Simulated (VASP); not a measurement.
**CsI (strained rocksalt): one PBE single-point calculation in two programs**

```yaml
crystal:
  lattice:
    - [0.07786, 3.97108, 3.97108]
    - [3.97108, 0.07786, 3.97108]
    - [3.97108, 3.97108, 0.07786]
  atoms:
    - { symbol: Cs, position: [0.00000, 0.00000, 0.00000] }
    - { symbol: I, position: [0.50000, 0.50000, 0.50000] }
```

Datasets and cutoffs are each program's own. VASP's cell holds 16 valence electrons and the unnamed code's 26. The unnamed code's stress includes a Pulay correction; VASP's doesn't.

Cutoffs: 520 eV in VASP, 420 eV in the unnamed code. k meshes: 6×6×6 and 6×6×6.

```csv
,VASP,unnamed code
gap between bands v and c,3.84 eV,3.85 eV
least direct gap,3.84 eV,3.85 eV
pressure,0.0 GPa,0.0 GPa
```

Band v is the last that the valence electrons fill when counted band by band, and c is the next. Levels in eV from the top of v, the unnamed code:

```
point    v−1      v     c   c+1
    Γ   0.00   0.00  3.85  5.56
    X  -0.12  -0.09  4.50  5.80
    K  -0.27  -0.20  5.08  6.61
    L  -0.28  -0.28  5.80  6.22
    W  -0.24  -0.22  5.68  5.69
```

VASP:

| point | v−1 | v | c | c+1 |
| --- | --- | --- | --- | --- |
| Γ | 0.00 | 0.00 | 3.84 | 5.55 |
| X | -0.13 | -0.10 | 4.49 | 5.79 |
| K | -0.28 | -0.20 | 5.07 | 6.60 |
| L | -0.29 | -0.29 | 5.80 | 6.21 |
| W | -0.24 | -0.23 | 5.68 | 5.68 |

The PBE single point behind this (2 atoms in its input) took 75 s on one MPI rank of Intel Xeon Platinum 8488C. Launch command: `mpirun -np 1 vasp_std`. The host was shared with other jobs, which can slow a run.
